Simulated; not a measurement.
The calculation used an electronic-structure code, DFT PBE, scalar-relativistic, plane waves, PAW, and for the lanthanide a 4f-in-core norm-conserving potential. Settings: cutoff 660 eV, Γ-centred meshes spaced at most about 0.3 Å⁻¹, and about 0.25 Å⁻¹ or finer for metals (2π included), Gaussian smearing. No spin polarisation.

Each guess is relaxed in cell and atoms at zero pressure, on a coarse mesh first where it starts far from rest and then on a converged one. The steps can't lower the symmetry of the start, but it can rise. Energies are static (0 K, no zero-point motion).

Two unrelaxed guesses for PrBOs₄:

Guess 1.

Space group P4/mmm (No. 123). a = 4.334 Å, b = 4.334 Å, c = 6.185 Å, α = 90.00°, β = 90.00°, γ = 90.00°
```
atom  site  symmetry       x       y       z
  Pr    1d     4/mmm  0.5000  0.5000  0.5000
   B    1a     4/mmm  0.0000  0.0000  0.0000
  Os    4i      2mm. 0.5000  0.0000  0.7629
```

Guess 2.

Space group F-43m (No. 216). a = 7.194 Å, b = 7.194 Å, c = 7.194 Å, α = 90.00°, β = 90.00°, γ = 90.00°
| atom | site | symmetry | x | y | z |
| --- | --- | --- | --- | --- | --- |
| Pr | 4b | -43m | 0.5000 | 0.0000 | 0.0000 |
| B | 4d | -43m | 0.2500 | 0.2500 | 0.7500 |
| Os | 16e | .3m | 0.1236 | 0.1236 | 0.1236 |

Question: Where do they end, and which end is lower?

Answer: Guess 1 ends lower, by 0.42 eV/atom. Guess 1: P4/mmm at 19.4 Å³/atom → P4/mmm at 17.9 Å³/atom; Guess 2: F-43m at 15.5 Å³/atom → F-43m at 17.3 Å³/atom. The shortest distance is 2.26 Å (B–Os) in the end of guess 1 and 2.61 Å (Os–Os) in the end of guess 2. End of guess 1. Conventional cell: a = 3.741 Å, c = 7.685 Å. Pr is surrounded by 8 Os at 3.18 Å and 4 Pr at 3.74 Å; B is surrounded by 8 Os at 2.26 Å; Os has 2 B at 2.26 Å, 5 Os at 2.53–2.65 Å and 2 Pr at 3.18 Å. End of guess 2. Conventional cell: a = 7.459 Å. Around Pr lie 12 Os at 3.09 Å and 4 B at 3.23 Å; B is surrounded by 12 Os at 3.09 Å and 4 Pr at 3.23 Å; Os has 6 Os at 2.61–2.66 Å, 3 B at 3.09 Å and 3 Pr at 3.09 Å.

Ends held by symmetry can be saddle points. Even the lowest of the cells shown lies +0.58 eV/atom against the elements. These runs have no spin–orbit coupling, which can matter for Os. Some candidate types were left out of the draw beforehand, so a known form may be missing.

The lanthanide is trivalent by construction, without f bands, f moments or other valences. The reference runs of the other elements, and any phases without the lanthanide, used 420 eV, which shifts energies against them by under 10 meV/atom. The lanthanide's reference is the lowest of its hcp, dhcp and fcc cells.
